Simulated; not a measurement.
The elements of this relaxed trial crystal are hidden behind letters.

```
lattice vectors (Å)
   4.3479    0.0000    0.0000
   0.0000    4.3479    0.0000
   0.0000    0.0000    6.6237
fractional positions
X 0.5000 0.5000 0.5000
Z 0.0000 0.0000 0.0000
Z 0.5000 0.5000 0.0000
Q 0.0000 0.5000 0.7889
Q 0.5000 0.0000 0.7889
Q 0.0000 0.5000 0.2111
Q 0.5000 0.0000 0.2111
Q 0.0000 0.0000 0.5000
```

Method: DFT PBE, scalar-relativistic, plane waves, PAW. The final run on the 8-atom cell used 420 eV, a Γ-centred 8×8×6 mesh, 0.10 eV smearing and no spin polarisation.

```
Space group                              : P4/mmm (No. 123)
Conventional cell                        : a = 4.348 Å, c = 6.624 Å
Volume per atom                          : 15.65 Å³
Density                                  : 5.76 g/cm³
Formation energy                         : −0.82 eV/atom
Gap on the 8×8×6 mesh of the 8-atom cell : 0 eV (a metal)
```

Energies are uncorrected and count from the elements' standard states at the same level.

Question: X is a d-block element of period 6, Z is a d-block element of period 4 and Q is a p-block element of period 3. Which elements are they?

Answer: X = Hf, Z = Ti, Q = S, so the formula is HfTi2S5. Density times volume gives a mean mass of 5.76 × 15.65/1.6605 = 54.3 u per atom, and this set has 54.3 u. Hf has 8 S at 2.90 Å, 4 S at 3.07 Å and 2 Ti at 3.31 Å; Ti on its first site is surrounded by 8 S at 2.58 Å, 4 Ti at 3.07 Å and 2 S at 3.31 Å; S on a site of symmetry 2mm is surrounded by 4 Ti at 2.58 Å, 3 S at 2.80–2.90 Å, 2 Hf at 2.90 Å and 4 S at 3.07 Å; 2 more sites not described. Other sets within the hints have nearly the same mass, so mass alone doesn't settle it; this one was computed.

These runs have no spin–orbit coupling, which can matter for Hf. Symmetry constrained the relaxation, so the result can be a saddle point. Another cell of the same search, in P-3m1, lies 0.59 eV/atom lower, so this cell isn't the stable form at this level.

Run times: 3 of the runs behind this (PBE cell relaxation; inputs of 8 atoms) took 1.8 to 2.4 min of wall time each, on one thread of Intel Xeon Platinum 8488C (Sapphire Rapids). Launch command: `dft run input.yaml --threads 1 --pin off --max-ram 2560MiB --backend cpu --events-out ev --progress --plain --runs-dir out`. The hosts were shared, so the times are rough. The program was a development build.
